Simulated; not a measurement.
Level of theory: DFT PBE, scalar-relativistic, plane waves, PAW. All cells share a 420 eV cutoff and Γ-centred k meshes spaced at most about 0.3 Å⁻¹ (2π included). No spin polarisation.

These are static total energies at zero pressure.

Two relaxed structures of YAl5N6:

A.

```cif
data_structure
_symmetry_space_group_name_H-M 'P4/mmm'
_symmetry_Int_Tables_number 123
_cell_length_a 3.0817
_cell_length_b 3.0817
_cell_length_c 12.4608
_cell_angle_alpha 90.000
_cell_angle_beta 90.000
_cell_angle_gamma 90.000
_cell_volume 118.34
loop_
_atom_site_label
_atom_site_type_symbol
_atom_site_symmetry_multiplicity
_atom_site_Wyckoff_symbol
_atom_site_fract_x
_atom_site_fract_y
_atom_site_fract_z
_atom_site_occupancy
Y1 Y 1 a 0.00000 0.00000 0.00000 1
Al1 Al 2 g 0.00000 0.00000 0.65551 1
Al2 Al 2 h 0.50000 0.50000 0.81273 1
Al3 Al 1 d 0.50000 0.50000 0.50000 1
N1 N 2 g 0.00000 0.00000 0.81092 1
N2 N 1 c 0.50000 0.50000 0.00000 1
N3 N 2 h 0.50000 0.50000 0.34379 1
N4 N 1 b 0.00000 0.00000 0.50000 1
```

B.

```cif
data_structure
_symmetry_space_group_name_H-M 'P31m'
_symmetry_Int_Tables_number 157
_cell_length_a 5.6352
_cell_length_b 5.6352
_cell_length_c 5.0989
_cell_angle_alpha 90.000
_cell_angle_beta 90.000
_cell_angle_gamma 120.000
_cell_volume 140.22
loop_
_atom_site_label
_atom_site_type_symbol
_atom_site_symmetry_multiplicity
_atom_site_Wyckoff_symbol
_atom_site_fract_x
_atom_site_fract_y
_atom_site_fract_z
_atom_site_occupancy
Y1 Y 1 a 0.00000 0.00000 0.97514 1
Al1 Al 2 b 0.66667 0.33333 0.99656 1
Al2 Al 3 c 0.00000 0.34967 0.50198 1
N1 N 2 b 0.66667 0.33333 0.37379 1
N2 N 1 a 0.00000 0.00000 0.44246 1
N3 N 3 c 0.00000 0.38523 0.87192 1
```

Question: Which form is favoured at zero pressure, and by what margin per atom?

Answer: B is lower, by 298 meV/atom. A has Y and Al ordered on rock salt sites, space group P4/mmm (No. 123), 9.9 Å³/atom and a gap of 0.68 eV on its mesh; B has Y and Al ordered on wurtzite sites, space group P31m (No. 157), 11.7 Å³/atom and a gap of 3.31 eV. Counting N atoms around Al and Y (those within 1.25 times the shortest such distance or 1.15 times the sum of covalent radii; a plus sign parts nearer from farther groups; a slash parts the counts of unlike sites), A has Y 6, Al 1+5/2+4 and B has Y 4+1, Al 4. The lower one is the more open, so pressure narrows the difference. Both come from invented guesses.

Kohn–Sham gaps at this level usually fall short of measured ones. Cells relaxed within their symmetry can be saddle points.

The preference for B follows the majority cation: Al is small and bonds strongly to nitrogen in tetrahedra, as in wurtzite AlN, whereas YN by itself adopts rock salt. Y fits the tetrahedral network poorly, and its site in B relaxes towards a trigonal bipyramid, with the fifth nitrogen only weakly bound.

A suits the coordination preference of Y but not its size. Its layers share one in-plane edge of 3.0817 Å, which compresses the in-plane Y–N bonds and stretches the Al–N bonds beside them, while Al recovers short contacts along c. The 298 meV/atom therefore probably contains a sizeable strain cost of this particular layering as well as the preference for wurtzite over rock salt, and another cation order could shift it. The much smaller gap of A probably reflects low-lying Y 4d states in the compressed layer, rather than six-coordination of Al as such.

The ranking does not show that B would resist separation into wurtzite AlN and rock salt YN.
